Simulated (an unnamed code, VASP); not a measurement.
# Ni: VASP beside the unnamed code

The input INCAR:

```
SYSTEM = Ni
  PREC = Accurate
  ENCUT = 520
  EDIFF = 1E-6
  ISMEAR = -1
  SIGMA = 0.1
  LREAL = .FALSE.
  LASPH = .TRUE.
  NELM = 100
  ALGO = Normal
  ISIF = 2
  LWAVE = .FALSE.
  LCHARG = .FALSE.
  GGA = PE
  NBANDS = 11
```

The input KPOINTS:

```
regular mesh
0
G
  25 25 25
  0 0 0
```

File POSCAR:

```
Ni
1.0
    0.0000000000      1.7334971716      1.7334971716
    1.7334971716      0.0000000000      1.7334971716
    1.7334971716      1.7334971716      0.0000000000
Ni
1
Direct
    0.0000000000      0.0000000000      0.0000000000
```

Input for the unnamed code:

```yaml
crystal:
  lattice:
    - [0.0, 1.7334971716, 1.7334971716]
    - [1.7334971716, 0.0, 1.7334971716]
    - [1.7334971716, 1.7334971716, 0.0]
  atoms:
    - { symbol: Ni, position: [0.0, 0.0, 0.0] }
hamiltonian:
  xc: pbe
  pseudopotentials:
    kind: paw
    paw:
      Ni: "pseudopotentials/Ni.paw"
basis:
  ecutwfc: 420
  fft_grid_basis: typed
kpoints:
  mp_grid: { grid: [25, 25, 25], shift: [0, 0, 0] }
magnetization:
  spin_polarized: false
scf:
  occupations: { method: fermi_dirac, width: 0.1 }
output:
  stress: true
```

Alike in both runs: task single point; functional PBE; k mesh 25 × 25 × 25; occupations fermi-dirac, width 0.1 eV; no spin polarisation.

|  | VASP | unnamed code |
| --- | --- | --- |
| version | VASP 6.6.1 | unnamed code |
| potentials or method | VASP PAW PBE potentials, release 64 (Ni) | plane waves (420 eV) with PAW, scalar-relativistic |
| plane-wave cutoff (eV) | 520 | 420 |
| valence electrons in the cell | 10 | 18 |

```tsv
	VASP	unnamed code	unnamed code less VASP
pressure (GPa)	9.0	9.1	+0.13
```

The two sets of potentials don't hold the same shells in valence.

Caveats: the run has no spin polarisation. Spin polarisation is off, so any magnetic state and its effect on volume and gap are missing.
